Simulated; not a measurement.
# KYbS2 (NaFeO2 type): which electronic and magnetic state is lowest

Which start takes KYbS2 (NaFeO2 type) lowest in energy?

Computed with an electronic-structure code (DFT PBE+U (U_eff = 7 eV on Yb 4f), scalar-relativistic, plane waves, PAW, unless a step's input says otherwise).

6 further runs of the same task are left out: 4 that didn't finish, 2 set aside as unsound or not needed. Runs told in other sessions of the task aren't counted.

### Step 1. Starting point

The structure is trigonal, space group R-3m (No. 166). Conventional cell: a = 3.976 Å, b = 3.976 Å, c = 21.651 Å, α = 90.00°, β = 90.00°, γ = 120.00°. Around K (site symmetry -3m) lie 6 S at 3.16 Å. Yb (site symmetry -3m) is surrounded by 6 S at 2.71 Å. S (site symmetry 3m) is surrounded by 3 Yb at 2.71 Å and 3 K at 3.16 Å.

Structure file:

```xyz
4
Lattice="1.9880 1.1478 7.2172 -1.9880 1.1478 7.2172 0.0000 -2.2955 7.2172" Properties=species:S:1:pos:R:3 pbc="T T T"
K     0.0000    0.0000   10.8257
Yb    0.0000    0.0000    0.0000
S     0.0000    0.0000    5.7744
S     0.0000    0.0000   15.8770
```

The cell is the measured one, not relaxed. At PBE+U (U_eff = 7 eV on Yb 4f), an earlier run found 1.28 GPa for this cell of 24.702 Å³/atom (8×8×8 mesh), gap on the mesh 0.52 eV, spin moments in the atoms' spheres Yb 0.94 μB.

### Step 2. No spin polarisation

Input file input.yaml:

```yaml
crystal:
  lattice:
    - [1.9879893737, 1.1477662001, 7.2171600389]
    - [-1.9879893737, 1.1477662001, 7.2171600389]
    - [0.0, -2.2955324001, 7.2171600389]
  atoms:
    - { symbol: K, position: [0.5, 0.5, 0.5] }
    - { symbol: Yb, position: [0.0, 0.0, 0.0] }
    - { symbol: S, position: [0.2667, 0.2667, 0.2667] }
    - { symbol: S, position: [0.7333, 0.7333, 0.7333] }
basis:
  ecutwfc: 420
  ecutrho_ratio: 4
kpoints:
  mp_grid: { grid: [8, 8, 8] }
hamiltonian:
  xc: pbe
  hubbard: { sites: [{ species: Yb, l: f, u_eff: 7.0 }] }
scf:
  occupations: { method: gaussian, width: 0.05 }
output:
  forces: true
  stress: true
  eigenvalues: true
  populations: true
  hubbard: { sites: [{ species: Yb, l: f }] }
```

On the command line:

```sh
$ dft run input.yaml --threads 4 --pin off --max-ram 9216MiB --backend cpu --events-out ev --progress --plain --runs-dir out
```

The program printed, shortened:

```text
Warning: RAYON_NUM_THREADS=4 ignored (pool sized by the plan → 4); use --threads N
[...]
K: projections on atomic orbitals take those of the free atom [Ne] 3s2 3p6 4s1, of charge +0.00 (hamiltonian.pseudopotentials.projection_atoms); the dataset's partial waves leave at most 2.3e-7 of an orbital's norm unspanned inside its sphere
Yb: projections on atomic orbitals take those of the free atom [Kr 4d10] 4f14 5s2 5p6 5d0 6s2, of charge +0.00 (hamiltonian.pseudopotentials.projection_atoms); the dataset's partial waves leave at most 1.5e-4 of an orbital's norm unspanned inside its sphere
S: projections on atomic orbitals take those of the free atom [Ne] 3s2 3p4, of charge +0.00 (hamiltonian.pseudopotentials.projection_atoms); the dataset's partial waves leave at most 1.6e-7 of an orbital's norm unspanned inside its sphere
[...]
Pseudopotentials: kind: paw
Pseudopotential: K, paw, valence charge 9, recommended cutoff 420 eV (normal), K.paw
Pseudopotential: Yb, paw, valence charge 24, recommended cutoff 420 eV (normal), Yb.paw
Pseudopotential: S, paw, valence charge 6, recommended cutoff 420 eV (normal), S.paw
Functional definition: PBE
[...]
Crystal: 4 atoms, lattice volume = 98.806 Å³
Basis set: ecut = 420 eV, 1981 PW (Γ), FFT grids on a1−a3, a2−a3, a3, exchange–correlation on 54×54×108 points (8 copies of the dense FFT grid, shifted against one another)
[...]
SCF iter  15: F=-17141.942373 eV  HF=-17141.942373 eV  |F-HF|=5.16e-9  |Δ(HF+E_count)|=   8.88e-9  Δρ=1.40e-6  dr2=2.40e-9  ethr=2.22e-10  ⟨swp⟩=6.3  Hψ=9759  notcnv=0
[...]
SCF converged after 15 iterations
Free energy (F): -17141.942373 eV
[...]
E sigma→0 (E₀):  -17141.938475 eV
Entropy (-TS):   -0.007794 eV (-1.949 meV/atom)
Fermi energy:    6.470795 eV
[...]
--- Forces (eV/Å), atoms counted from 1 ---
  atom   1  K     -0.00000000     0.00000000     0.00000000
  atom   2  Yb     0.00000000    -0.00000000    -0.00000000
  atom   3  S     -0.00000000    -0.00000000    -0.34228673
  atom   4  S     -0.00000000     0.00000000     0.34228673
[...]
--- Stress (GPa, compression-positive) ---
        3.997391       0.000000       0.000000
       -0.000000       3.997391      -0.000000
        0.000000      -0.000000       3.040892
  P = ⅓ Tr σ = 3.6786 GPa (36.786 kbar)
--- Band table (eV; the first three rows and the last of 65) ---
[... band rows left out ...]
[...]
Occupation matrices written to <dir>
--- Löwdin populations: 4 sites ---
  site symbol       q [e]
     0      K      8.2086
     1     Yb     23.9946
     2      S      6.3429
     3      S      6.3429
  spilling = 0.002467 (of n_electrons = 45.000000)
--- Occupation matrices: 1 shell (run DFT+U table (all-electron-ortho-atomic); ε = 3.94e-3) ---
  Yb1 f_4F: site group D3d (-3m)
  Yb1 f_4F -      Tr n = 6.8690  λ = 0.928 0.974 0.974 0.998 0.998 0.998 0.999  [y(3x2-y2) 0.56 (T1u 1.00) A2u(1.00) | 2× z(x2-y2) 0.43 (T1u 1.00) Eu(1.00) | 4× x(x2-3y2) 0.25 (T2u 0.75) Eu(0.50)]
  Tr n, λ and their labels are of the run-group-symmetrised matrices; stabiliser: 24 of 24 elements of G0×{1,Θ} (closed), max defect 5.4e-15 at τ = 8.4e-4
```

Run time: 5.7 s. Hardware: 4 threads of Arm Neoverse V1, shared host; peak memory 0.63 GiB.

This gives: volume 24.702 Å³/atom, pressure 3.68 GPa, no gap.

### Step 3. Seeding on a coarse mesh: small parallel starting moments

input.yaml, as its differences from that of step 2:

```diff
@@ -7,3 +7,3 @@
     - { symbol: K, position: [0.5, 0.5, 0.5] }
-    - { symbol: Yb, position: [0.0, 0.0, 0.0] }
+    - { symbol: Yb, position: [0.0, 0.0, 0.0], spin: 0.5 }
     - { symbol: S, position: [0.2667, 0.2667, 0.2667] }
@@ -14,3 +14,3 @@
 kpoints:
-  mp_grid: { grid: [8, 8, 8] }
+  mp_grid: { grid: [4, 4, 4] }
 hamiltonian:
@@ -26 +26,3 @@
   hubbard: { sites: [{ species: Yb, l: f }] }
+magnetization:
+  spin_polarized: true
```

On the command line:

```sh
$ dft run input.yaml --threads 4 --pin off --max-ram 9216MiB --backend cpu --events-out ev --progress --plain --runs-dir out
```

The program printed, shortened:

```text
Warning: RAYON_NUM_THREADS=4 ignored (pool sized by the plan → 4); use --threads N
[...]
K: projections on atomic orbitals take those of the free atom [Ne] 3s2 3p6 4s1, of charge +0.00 (hamiltonian.pseudopotentials.projection_atoms); the dataset's partial waves leave at most 2.3e-7 of an orbital's norm unspanned inside its sphere
Yb: projections on atomic orbitals take those of the free atom [Kr 4d10] 4f14 5s2 5p6 5d0 6s2, of charge +0.00 (hamiltonian.pseudopotentials.projection_atoms); the dataset's partial waves leave at most 1.5e-4 of an orbital's norm unspanned inside its sphere
S: projections on atomic orbitals take those of the free atom [Ne] 3s2 3p4, of charge +0.00 (hamiltonian.pseudopotentials.projection_atoms); the dataset's partial waves leave at most 1.6e-7 of an orbital's norm unspanned inside its sphere
[...]
Pseudopotentials: kind: paw
[...]
        1.358129       0.000000       0.000000
        0.000000       1.358129       0.000000
        0.000000       0.000000       1.410615
  P = ⅓ Tr σ = 1.3756 GPa (13.756 kbar)
--- Band table (eV; the first three rows and the last of 26) ---
[...]
Occupation matrices written to <dir>
--- Löwdin populations: 4 sites ---
  site symbol       q [e]    m [muB]
     0      K      8.2112     0.0016
     1     Yb     23.6642     0.9194
     2      S      6.4814     0.0356
     3      S      6.4814     0.0356
  spilling = 0.003595 (of n_electrons = 45.000000)
--- Occupation matrices: 1 shell (run DFT+U table (all-electron-ortho-atomic); ε = 5.38e-3) ---
  Yb1 f_4F: site group D3d (-3m)
  Yb1 f_4F up     Tr n = 6.9845  λ = 0.997 0.998 0.998 0.998 0.998 0.998 0.998  [7× z3 0.14 (T1u 0.43) Eu(0.57)]
  Yb1 f_4F dn     Tr n = 6.0622  λ = 0.073 0.998 0.998 0.998 0.998 0.998 0.998  [z3 0.54 (T1u 0.99) A2u(1.00) | 6× xz2 0.17 (T2u 0.50) Eu(0.67)]
  Tr n, λ and their labels are of the run-group-symmetrised matrices; stabiliser: 12 of 24 elements of G0×{1,Θ} (closed), max defect 5.2e-15 at τ = 1.1e-3
```

Run time: 24 s. Hardware: 4 threads of Arm Neoverse V1, shared host; peak memory 0.75 GiB.

Result: volume 24.702 Å³/atom, pressure 1.38 GPa, mesh gap 0.50 eV, spin moments in the atoms' spheres Yb 0.94 μB.

### Step 4. Small parallel starting moments

input.yaml, as its differences from that of step 3:

```diff
@@ -14,3 +14,3 @@
 kpoints:
-  mp_grid: { grid: [4, 4, 4] }
+  mp_grid: { grid: [8, 8, 8] }
 hamiltonian:
@@ -20,2 +20,3 @@
   occupations: { method: gaussian, width: 0.05 }
+  lower_state_search: "off"
 output:
@@ -28 +29,7 @@
   spin_polarized: true
+checkpoint:
+  read: start.run
+  write: ck
+  compress: false
+  write_wavefunctions: false
+  write_every: 100000
```

start.run holds the state that an earlier run reached from these same starting moments.

On the command line:

```sh
$ dft run input.yaml --threads 4 --pin off --max-ram 9216MiB --backend cpu --events-out ev --progress --plain --runs-dir out
```

The program printed, shortened:

```text
Warning: RAYON_NUM_THREADS=4 ignored (pool sized by the plan → 4); use --threads N
[...]
K: projections on atomic orbitals take those of the free atom [Ne] 3s2 3p6 4s1, of charge +0.00 (hamiltonian.pseudopotentials.projection_atoms); the dataset's partial waves leave at most 2.3e-7 of an orbital's norm unspanned inside its sphere
Yb: projections on atomic orbitals take those of the free atom [Kr 4d10] 4f14 5s2 5p6 5d0 6s2, of charge +0.00 (hamiltonian.pseudopotentials.projection_atoms); the dataset's partial waves leave at most 1.5e-4 of an orbital's norm unspanned inside its sphere
S: projections on atomic orbitals take those of the free atom [Ne] 3s2 3p4, of charge +0.00 (hamiltonian.pseudopotentials.projection_atoms); the dataset's partial waves leave at most 1.6e-7 of an orbital's norm unspanned inside its sphere
[...]
Pseudopotentials: kind: paw
[...]
        1.201538       0.000000       0.000000
        0.000000       1.201538       0.000000
        0.000000       0.000000       1.442609
  P = ⅓ Tr σ = 1.2819 GPa (12.819 kbar)
--- Band table (eV; the first three rows and the last of 130) ---
[... band rows left out ...]
[...]
Occupation matrices written to <dir>
--- Löwdin populations: 4 sites ---
  site symbol       q [e]    m [muB]
     0      K      8.2104     0.0016
     1     Yb     23.6745     0.9209
     2      S      6.4764     0.0349
     3      S      6.4764     0.0349
  spilling = 0.003607 (of n_electrons = 45.000000)
--- Occupation matrices: 1 shell (run DFT+U table (all-electron-ortho-atomic); ε = 1.02e-2) ---
  Yb1 f_4F: site group D3d (-3m)
  Yb1 f_4F up     Tr n = 6.9845  λ = 0.997 0.998 0.998 0.998 0.998 0.998 0.998  [7× z3 0.14 (T1u 0.43) Eu(0.57)]
  Yb1 f_4F dn     Tr n = 6.0609  λ = 0.072 0.998 0.998 0.998 0.998 0.998 0.998  [z3 0.54 (T1u 0.99) A2u(1.00) | 6× xz2 0.17 (T2u 0.50) Eu(0.67)]
  Tr n, λ and their labels are of the run-group-symmetrised matrices; stabiliser: 12 of 24 elements of G0×{1,Θ} (closed), max defect 5.2e-15 at τ = 2.2e-3
```

It took 6.9 s on 4 threads of Arm Neoverse V1, shared host; peak memory 0.74 GiB.

Result: volume 24.702 Å³/atom, pressure 1.28 GPa, mesh gap 0.52 eV, spin moments in the atoms' spheres Yb 0.94 μB.

### Step 5. The magnetic starts side by side

Energies have the smearing extrapolated to zero.

| start | from the base state (meV/atom) | gap (eV) | pressure (GPa) | moments in spheres (μB) |
| --- | --- | --- | --- | --- |
| ferromagnetic | 0.0 | 0.52 | 1.28 | Yb 0.94 |
| no spin polarisation | 137.2 | metal | 3.68 | none |
| small parallel starting moments | 0.0 | 0.52 | 1.28 | Yb 0.94 |

### Step 6. Results

```
             quantity                  value
lowest magnetic start          ferromagnetic
   next in this table  137.2 meV/atom higher
```

What this shows: The lowest state comes from the start «ferromagnetic», matched within 0.3 meV/atom by «small parallel starting moments»; the next lies 137.2 meV/atom higher and is the one without spin polarisation. No antiferromagnetic order was run. With a Hubbard U or exact exchange the result depends on the state in which the open shell ends, and a lower one can't be excluded. Spin–orbit coupling is left out, though the cell holds Yb; it splits the 4f levels.
